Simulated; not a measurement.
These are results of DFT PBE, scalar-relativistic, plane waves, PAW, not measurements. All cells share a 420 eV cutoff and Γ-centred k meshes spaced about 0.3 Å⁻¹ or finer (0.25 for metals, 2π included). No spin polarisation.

All energies are static (0 K, no zero-point motion).

Two forms of LuH₃ were relaxed alike.

1.

```
CELL_PARAMETERS angstrom
3.09934 -3.15306 0.00000
3.09934 3.15306 0.00000
0.00000 0.00000 3.53733
ATOMIC_POSITIONS crystal
Lu 0.24794 0.75206 0.75000
Lu 0.75206 0.24794 0.25000
H 0.95132 0.69740 0.25000
H 0.30260 0.04868 0.25000
H 0.04868 0.30260 0.75000
H 0.69740 0.95132 0.75000
H 0.42246 0.57754 0.25000
H 0.57754 0.42246 0.75000
```

2.

```
CELL_PARAMETERS angstrom
4.00879 0.00000 0.00000
0.00000 4.00879 0.00000
0.00000 0.00000 4.00879
ATOMIC_POSITIONS crystal
Lu 0.50000 0.50000 0.50000
Lu 0.00000 0.00000 0.00000
H 0.00000 0.50000 0.75000
H 0.00000 0.50000 0.25000
H 0.25000 0.00000 0.50000
H 0.75000 0.00000 0.50000
H 0.50000 0.25000 0.00000
H 0.50000 0.75000 0.00000
```

Question: Which is lower in energy, and by how much?

Answer: They are level within the accuracy (6 meV/atom apart, with cell 2 the lower in these runs). Cell 1 has space group Cmcm (No. 63), 8.6 Å³/atom and no gap on its mesh; cell 2 has the A15 type, space group Pm-3n (No. 223), 8.1 Å³/atom and a gap of 0.47 eV. Counting H atoms around Lu (those within 1.25 times the shortest such distance or 1.15 times the sum of covalent radii, 1.27 where that leaves under three), cell 1 has Lu 9 and cell 2 has Lu 12. In cell 1, Lu has 9 H at 2.08–2.21 Å and 2 H at 2.60 Å; H on a site of symmetry m has 2 H at 2.16–2.18 Å, 3 Lu at 2.16–2.21 Å, 3 H at 2.39 Å, 2 H at 2.53 Å, 1 Lu at 2.60 Å and 2 H at 2.70 Å; H on a site of symmetry m2m has 2 H at 2.02 Å, 3 Lu at 2.08 Å, 2 H at 2.16 Å, 2 H at 2.39 Å and 4 H at 2.70 Å. In cell 2, Lu is surrounded by 12 H at 2.24 Å; around H lie 2 H at 2.00 Å, 4 Lu at 2.24 Å and 8 H at 2.45 Å. Both come from trial cells of a structure search, whose lowest cell (anti-Na3As type, P6_3/mmc, 8.7 Å³/atom) lies 64 meV/atom below the lower of the two.

Kohn–Sham gaps at this level usually fall short of measured ones. The zero gap of Cmcm may come from the functional, which often closes small gaps. With hydrogen, zero-point motion can shift such differences by 10 meV/atom or more. With atoms moved at random, cell 1 (by 11 meV/atom) fell into a lower structure and cell 2 came back. Some candidate types were left out of the draw beforehand, so a known form may be missing.

Timing: 3 of the runs behind this (PBE cell relaxation; inputs of 8 atoms) took 21 to 52 s of wall time each, on one thread of AMD EPYC 9R45 (Zen 5). Launch command: `dft run input.yaml --threads 1 --pin off --max-ram 2560MiB --backend cpu --events-out ev --progress --plain --runs-dir out`. The hosts were shared, and the program was a development build.
